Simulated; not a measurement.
Structures of TaBeSe: which is lowest?

Plane-wave DFT with scalar-relativistic PAW potentials, cutoff 420 eV, Γ-centred meshes chosen by cell and gap, Gaussian smearing with energies taken to zero width. Every cell was relaxed (cell and atoms) in a run of its own, within the symmetry of its start. Functional: PBE.

Relaxed structures (starts from databases or built by putting these elements on another compound's sites):
A. P4/nmm, 6 atoms in the computed cell, a = 4.116 Å, c = 5.723 Å; sites (symmetry × multiplicity) Ta -4m2 × 2, Be 4mm × 2, Se 4mm × 2; start: built
B. P4/nmm, 6 atoms in the computed cell, a = 3.116 Å, c = 10.907 Å; sites (symmetry × multiplicity) Ta 4mm × 2, Be -4m2 × 2, Se 4mm × 2; start: built

Problem. Rank them by energy. Could pressure change the order?

Solution.
| structure | group | E − E(lowest) (meV/atom) | V (Å³/atom) | gap on mesh (eV) |
| --- | --- | --- | --- | --- |
| A | P4/nmm | 0.0 | 16.16 | 0.00 |
| B | P4/nmm | 35 | 17.65 | 0.00 |

A is lowest, 35 meV/atom under B. The lowest is also the densest of these, so pressure wouldn't bring one of the others in at first order. Other structures may lie lower than all of these, and vibrations aren't counted.

Spin-orbit coupling is left out, which matters for the bands of heavy elements.

Cost: of two timed runs behind this (PBE cell relaxation; inputs of 6 atoms), the shorter took 1.9 min of wall time and the longer 2.1 min, on one thread of Arm Neoverse V2. Launch command: `dft run input.yaml --threads 1 --pin off --max-ram 2560MiB --backend cpu --events-out ev --progress --plain --runs-dir out`. The hosts were shared, so the times are rough. The program was a development build.
